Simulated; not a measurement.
Two states of EuAl₂Si₂

```xyz
5
Lattice="2.0184 3.5695 0.0524 -1.9150 3.5098 0.1367 -0.1464 0.1895 7.3281" Properties=species:S:1:pos:R:3 pbc="T T T"
Eu    1.7064    3.5057    7.2290
Si   -0.0395    2.1916    2.0624
Si   -0.0314    4.9279    5.3067
Al    0.0934    2.4965    4.7002
Al   -0.1533    4.6646    2.8643
```

The numbers come from plane-wave PAW DFT: PBE, 420 eV, 5×5×3 (shifted by 0, 0.5, 0 steps) k points, cold occupations (width 0.017 eV). Nothing was relaxed.

State A: Eu1 up (collinear spin). State B: no moments (no spin polarisation).

Task: Which state is lower, and how do they differ?

Result: State A is lower by 1390.5 meV an atom at zero smearing.

| state | free energy (meV/atom) | largest moment in a small sphere (μB) | net moment (μB/cell) | gap on mesh (eV) | pressure (GPa) | largest force (eV/Å) |
| --- | --- | --- | --- | --- | --- | --- |
| A | 0.0 | 6.69 | 6.94 | metal | 10.0 | 3.84 |
| B | 1390.5 | 0.00 | 0.00 | metal | 7.3 | 3.99 |

Origin: a strained cell with displaced atoms, so it need not be a known compound. Caveats: the k mesh is coarse if the cell is a metal; atoms or cell far from equilibrium; f shells without a U or exact exchange are poorly placed; open f shell without moments.

Of two timed runs behind this (inputs of 5 atoms), the shorter took 18 s of wall time and the longer 33 s, on one thread (processor not recorded). The program was a development build.
